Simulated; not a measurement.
LiAgAs: from a trial structure to a relaxed crystal

Level of theory: DFT PBE, scalar-relativistic, plane waves, PAW. Cutoff 420 eV, Γ-centred k mesh, Gaussian smearing, no spin polarisation in the final step.

The start puts LiAgAs on the sites of a reported KLiSe cell (P4/nmm, No. 129), with Li in place of K, Ag in place of Li, As in place of Se, at a guessed volume.

```
CELL_PARAMETERS angstrom
3.99770 0.00000 0.00000
0.00000 3.99770 0.00000
0.00000 0.00000 6.40853
ATOMIC_POSITIONS crystal
Li 0.50000 0.00000 0.64530
Li 0.00000 0.50000 0.35470
Ag 0.00000 0.00000 0.00000
Ag 0.50000 0.50000 0.00000
As 0.50000 0.00000 0.19960
As 0.00000 0.50000 0.80040
```

Steps on the 4×4×4 mesh (6 atoms). 6 of 6 steps are shown, and the free energy counts from the last. Trial steps that were taken back and renewals of the plane-wave basis can be among the rows.

| step | ΔF (meV/atom) | V (Å³/atom) | P (GPa) | largest force component (eV/Å) |
| --- | --- | --- | --- | --- |
| 1 | 488.9 | 17.07 | 25.55 | 6.132 |
| 2 | 102.4 | 18.26 | 7.45 | 2.312 |
| 3 | 11.6 | 18.00 | 2.82 | 0.572 |
| 4 | 1.2 | 18.64 | -0.66 | 0.074 |
| 5 | 0.2 | 18.35 | 0.09 | 0.021 |
| 6 | 0.0 | 18.35 | 0.08 | 0.020 |

A final relaxation ran on a 10×10×6 mesh. The relaxed crystal, P4/nmm (No. 129):

```
Li Ag As
1.0
     4.09807    0.00000    0.00000
     0.00000    4.09807    0.00000
     0.00000    0.00000    6.56793
Li Ag As
2 2 2
Direct
  0.50000 0.00000 0.67390
  0.00000 0.50000 0.32610
  0.00000 0.00000 0.00000
  0.50000 0.50000 0.00000
  0.50000 0.00000 0.27260
  0.00000 0.50000 0.72740
```

```json
{"Volume per atom": "18.38 Å³", "Density": "5.71 g/cm³", "Energy over the elements": "-0.26 eV/atom", "Gap on the 10×10×6 mesh": "0 eV (a metal)"}
```

Energies over the elements count from the elements' standard structures at the same level, with no empirical corrections.

The final run used a 10×10×6 mesh on its 6-atom cell and 0.10 eV smearing. For metals, differences of a few meV/atom aren't resolved.

A structure relaxed within its symmetry needn't be a true minimum.

Cost: 3 runs of about 3 core-minutes in all, on Intel Xeon Processor @ 2.70GHz (shared hosts).